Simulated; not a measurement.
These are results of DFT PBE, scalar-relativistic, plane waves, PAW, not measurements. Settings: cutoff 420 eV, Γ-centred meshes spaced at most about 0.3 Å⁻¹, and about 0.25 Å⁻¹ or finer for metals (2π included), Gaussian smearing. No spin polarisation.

Each guess is relaxed in cell and atoms at zero pressure, on a coarse mesh first where it starts far from rest and then on a converged one. The steps can't lower the symmetry of the start, but it can rise. Energies are static (0 K, no zero-point motion).

Two unrelaxed guesses for SbO₄:

A.

```
CELL_PARAMETERS angstrom
4.05050 0.00000 0.00000
-2.02525 3.50784 0.00000
0.00000 0.00000 5.64729
ATOMIC_POSITIONS crystal
Sb 0.00000 0.00000 0.50000
O 0.00000 0.00000 0.20276
O 0.00000 0.00000 0.79724
O 0.33333 0.66667 0.00000
O 0.66667 0.33333 0.00000
```

B.

```
CELL_PARAMETERS angstrom
4.33419 0.00000 0.00000
0.00000 4.33419 0.00000
0.00000 0.00000 4.33419
ATOMIC_POSITIONS crystal
Sb 0.00000 0.00000 0.00000
O 0.24378 0.75622 0.75622
O 0.75622 0.24378 0.75622
O 0.75622 0.75622 0.24378
O 0.24378 0.24378 0.24378
```

Question: Which guess leads to the lower structure, and by how much?

Answer: B ends lower, by 0.59 eV/atom. A: P6/mmm at 16.0 Å³/atom → P6/mmm at 17.3 Å³/atom; B: P-43m at 16.3 Å³/atom → P-43m at 13.5 Å³/atom. Counting O atoms around Sb (those within 1.25 times the shortest such distance or 1.15 times the sum of covalent radii), the end of A has Sb 2 and the end of B has Sb 4. End of A. Conventional cell: a = 3.159 Å, c = 10.027 Å. Sb is surrounded by 2 O at 1.85 Å; around O on a site of symmetry 6mm lies 1 Sb at 1.85 Å; O on a site of symmetry -6m2 is surrounded by 3 O at 1.82 Å. End of B. Conventional cell: a = 4.073 Å. Sb is surrounded by 4 O at 1.92 Å; around O lies 1 Sb at 1.92 Å.

Ends held by symmetry can be saddle points. Neither end is the lowest form computed: that has space group Pnnm (No. 58) and lies 0.96 eV/atom below the better end. Even the lowest of the cells shown lies +0.39 eV/atom against the elements. No dispersion correction is applied, so the spacing and binding between layers, chains or molecules are poorly described (P-43m, P6/mmm), and this can change margins and order among such cells. Spin–orbit coupling, which can matter for Sb, is left out. In P-43m, P6/mmm an odd number of electrons in the primitive cell allows no gap without spin; a larger cell or a magnetic state could open one. A magnetic state wasn't ruled out in cells without spin, among them P-43m, P6/mmm. Some structure types and database cells were kept out of the candidates from the start, so a known form may be missing.
